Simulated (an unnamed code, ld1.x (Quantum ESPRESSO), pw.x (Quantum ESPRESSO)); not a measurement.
# tungsten (W): does the ultrasoft potential hold in the solid?

W, ultrasoft, made with ld1.x (Quantum ESPRESSO) 7.5 (PBEsol, scalar-relativistic). Core [Xe] 4f14, reference 5d4 6s2 6p0. Waves: 6s (bound): rcut 2.85, rcutus 3.05 bohr; 6s channel at 1.55 Ry: rcut 2.85, rcutus 3.05 bohr; 6p (bound, empty): rcut 2.90, rcutus 5.78 bohr; 6p channel at 2.55 Ry: rcut 2.90, rcutus 5.78 bohr; 5d (bound): rcut 2.40, rcutus 2.65 bohr; 5d channel at 0.15 Ry: rcut 2.40, rcutus 2.65 bohr. Local part: all-electron potential smoothed inside 2.75 bohr (lloc = -1). Core correction: none. Augmentation charge: PSQ, inside the norm-conserving radii.

Atomic tests: cutoffs needed: 15 Ry and 21 Ry (the cutoffs (Ry, on a coarse ladder) from which the occupation-weighted sum of valence levels, in a spherical-Bessel basis at the reference potential, stays within 10 and 1 mRy of its value at 400 Ry); ghost test: no extra level below or beside the all-electron valence levels (s, p, d, f tested) (spherical-Bessel basis up to 400 Ry, 20 bohr box); largest excitation error: -80 meV (all-electron minus pseudo) for 5d4 6s0 6p0, out of 7 test configurations.

Crystal test: fcc W in pw.x 7.5, no spin, 14³ k-points, Fermi–Dirac smearing 0.01 Ry, cutoffs 40/320 Ry. The lattice is a test structure that the element need not adopt, and mesh and smearing are coarse.

pw.x input:

```
&control
  calculation='scf', prefix='x', pseudo_dir='./', outdir='./tmp', tstress=.true., disk_io='none'
/
&system
  ibrav=0, nat=1, ntyp=1, ecutwfc=40, ecutrho=320, nbnd=10,
  occupations='smearing', smearing='fd', degauss=0.01
/
&electrons
  conv_thr=1e-09, mixing_beta=0.4, electron_maxstep=70
/
ATOMIC_SPECIES
W 1.0 W.UPF
CELL_PARAMETERS angstrom
  0.00000000 1.99979164 1.99979164
  1.99979164 0.00000000 1.99979164
  1.99979164 1.99979164 0.00000000
ATOMIC_POSITIONS crystal
W 0.0000 0.0000 0.0000
K_POINTS automatic
14 14 14 0 0 0
```

```bash
pw.x < W.scf.in > W.scf.out
```

Question: How does the run end?

Answer: Failed: no self-consistency to 1e-9 Ry within 70 iterations. The largest radius (5.78 bohr) exceeds half the bond length (2.67 bohr), so the spheres overlap, which is one possible source of error among others. The log shows:

```
     number of Kohn-Sham states=           10
     kinetic-energy cutoff     =      40.0000  Ry
     charge density cutoff     =     320.0000  Ry
     scf convergence threshold =      1.0E-09
     Exchange-correlation= PBESOL
     number of k points=   104  Fermi-Dirac smearing, width (Ry)=  0.0100
     iteration #  1     ecut=    40.00 Ry     beta= 0.40
     total energy              =     -15.62555446 Ry
     estimated scf accuracy    <       0.45481389 Ry
     iteration #  2     ecut=    40.00 Ry     beta= 0.40
     total energy              =     -15.67238657 Ry
     estimated scf accuracy    <       0.00179352 Ry
     iteration #  3     ecut=    40.00 Ry     beta= 0.40
     negative rho (up, down):  1.019E-03 0.000E+00
     total energy              =     -15.67566247 Ry
     estimated scf accuracy    <       0.00229122 Ry
     iteration #  4     ecut=    40.00 Ry     beta= 0.40
     total energy              =     -15.67550984 Ry
     estimated scf accuracy    <       0.00653036 Ry
     [... 62 iterations left out ...]
     iteration # 67     ecut=    40.00 Ry     beta= 0.40
     negative rho (up, down):  4.247E-03 0.000E+00
     total energy              =     -15.67640342 Ry
     estimated scf accuracy    <       0.00033700 Ry
     iteration # 68     ecut=    40.00 Ry     beta= 0.40
     negative rho (up, down):  4.952E-03 0.000E+00
     total energy              =     -15.67644998 Ry
     estimated scf accuracy    <       0.00031332 Ry
     iteration # 69     ecut=    40.00 Ry     beta= 0.40
     negative rho (up, down):  4.062E-03 0.000E+00
     total energy              =     -15.67640097 Ry
     estimated scf accuracy    <       0.00046962 Ry
     iteration # 70     ecut=    40.00 Ry     beta= 0.40
     negative rho (up, down):  3.775E-03 0.000E+00
     total energy              =     -15.67646851 Ry
     estimated scf accuracy    <       0.00039594 Ry
     convergence NOT achieved after  70 iterations: stopping
     Message from routine punch:
     Nothing written, as per user request (disk_io='none')
```
